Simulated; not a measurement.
# Cu₂S (antifluorite): the band gap by level of theory

All numbers come from an electronic-structure code. No spin polarisation and no zero-point or thermal motion; the cell was built from a prototype and may be hypothetical.

Structure: Cu₂S built on the antifluorite prototype, at its r2SCAN minimum. Space group Fm-3m (No. 225), cubic; a = 5.529 Å in the conventional setting, 14.09 Å³ an atom. Around S lie 8 Cu at 2.39 Å; around Cu lie 4 S at 2.39 Å.

```
S Cu
1.0
     0.00000    2.76458    2.76458
     2.76458    0.00000    2.76458
     2.76458    2.76458    0.00000
S Cu
1 2
Direct
  0.00000 0.00000 0.00000
  0.25000 0.25000 0.25000
  0.75000 0.75000 0.75000
```

Relaxed lattice by functional, symmetry kept:
```
functional  k mesh  a (Å)  volume (Å³/atom)
       PBE   8×8×8  5.577             14.46
    r2SCAN   8×8×8  5.529             14.09
    PBEsol   8×8×8  5.471             13.65
       LDA   8×8×8  5.409             13.19
     HSE06   6×6×6  5.586             14.53
```

Band edges at fixed r2SCAN geometry:

| level | k mesh | gap (eV) | kind | edges | least direct gap (eV) | rough cost |
| --- | --- | --- | --- | --- | --- | --- |
| LDA | 8×8×8 | 0 | – | – | – | 2.8 core-seconds |
| PBE | 8×8×8 | 0 | – | – | – | 4 core-seconds |
| r2SCAN | 8×8×8 | 0 | – | – | – | 6 core-seconds |
| HSE06 | 6×6×6 | 0.35 | direct | Γ | 0.35 | 2.7 core-minutes |

All runs use a smearing of 0.02 eV.
Wave cutoffs: 420 eV, 500 eV (r2SCAN).
Costs come from shared machines and give only the order; PBE's includes the band path. The runs had 2 threads of Arm Neoverse V1, on a shared host.

HSE06 gives a direct gap of 0.35 eV at Γ.

The levels disagree on the kind of gap: direct with HSE06; zero gap with LDA, PBE, r2SCAN.

The meshes of the hybrids are coarse, so their gaps aren't converged to the digits shown.
